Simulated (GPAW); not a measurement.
The system is SnS.

```xyz
2
Lattice="3.6632 0.0000 0.0000 0.0000 3.6632 0.0000 0.0000 0.0000 3.6632" Properties=species:S:1:pos:R:3 pbc="T T T"
Sn    0.0000    0.0000    0.0000
S     1.8316    1.8316    1.8316
```

The cell was built by a generator and needn't be a form met in nature.

* Program: GPAW 26.7.0
* Task: relaxation of cell and atoms
* Functional: RPBE
* Potentials or basis: the program's PAW data sets (release 1.2.1) made for this functional
* Cutoff: 600 eV
* Basis: pw
* k mesh: 7 × 7 × 7
* Occupations: fermi-dirac, width 0.05 eV
* Spin: no spin polarisation

At the start: pressure -3.1 GPa; volume 24.58 Å³/atom.

**Question.** How do energy, volume and symmetry change on relaxing?

**Answer.** Over 4 steps the energy falls by 15.3 meV/atom and the volume is 23.06 Å³/atom (-6.2 %); space group Pm-3m (No. 221, to 0.05 Å).

Step by step:
```
step  energy change (eV)  largest force (eV/Å)  pressure (GPa)  volume (Å³)
   1              0.0000                0.0000           -3.08        49.16
   2             -0.0088                0.0000           -2.66        48.66
   3             -0.0303                0.0000            0.31        45.86
   4             -0.0306                0.0000           -0.02        46.13
```

Final structure:
```yaml
crystal:
  lattice:
    - [3.58630, 0.00000, 0.00000]
    - [0.00000, 3.58630, 0.00000]
    - [0.00000, 0.00000, 3.58630]
  atoms:
    - { symbol: Sn, position: [0.00000, 0.00000, 0.00000] }
    - { symbol: S, position: [0.50000, 0.50000, 0.50000] }
```

Caveat: the real-space grid changes only in steps as the cell moves.

Cost: the RPBE cell relaxation behind this (2 atoms in its input) took 38 s of wall time on one thread of Arm Neoverse V2. The host was shared with other jobs.
